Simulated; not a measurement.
This SrPb₂ structure is the end of a relaxation. The cell was found from a structure generator's guess, not taken from experiment.

Level of theory: DFT PBE, scalar-relativistic, plane waves, PAW. Cutoff 420 eV, Γ-centred mesh, Gaussian smearing, no spin polarisation.

Only a and b repeat, and vacuum parts the sheet from its images along c.

```
Sr Pb
1.0
     3.96683    0.00000    0.00000
     0.00000    3.96683    0.00000
     0.00000    0.00000   31.59457
Sr Pb
1 2
Direct
  0.00000 0.00000 0.26903
  0.50000 0.50000 0.33308
  0.50000 0.50000 0.20499
```

Energies over the elements count from the elements' standard structures at the same level, with no fitted energy shifts.

Question: What layer group does it have?

Answer: p4/mmm (No. 61). In-plane cell: a = 3.967 Å, b = 3.967 Å, γ = 90.0°, thickness 4.05 Å between the outermost nuclei. Sr at height 2.02 Å has 8 Pb at 3.46 Å and 4 Sr at 3.97 Å; Pb at height 4.05 Å has 4 Sr at 3.46 Å and 4 Pb at 3.97 Å.

Question: How far does it lie from the elements in energy?

Answer: +0.09 eV/atom. It can't be a ground state, since the elements alone are lower.

Question: Is it a metal?

Answer: Yes, bands cross the Fermi level on the 12×12×1 mesh.

The last run used a 12×12×1 mesh for its 3-atom cell and Gaussian smearing of 0.10 eV. These runs have no spin–orbit coupling, which can matter for Pb. Symmetry constrained the relaxation, so the result can be a saddle point.

Wall time of the runs with 3 atoms in the input, where recorded: PBE single point, 12 s; PBE cell relaxation (3 runs), 88 s to 3.2 min each. They ran on one thread of Arm Neoverse V1. Launch command: `dft run input.yaml --threads 1 --pin off --max-ram 2048MiB --backend cpu --events-out ev --progress --plain --runs-dir out`. Each time covers all that its run computed. The hosts were shared, so the times are rough. The program was a development build.
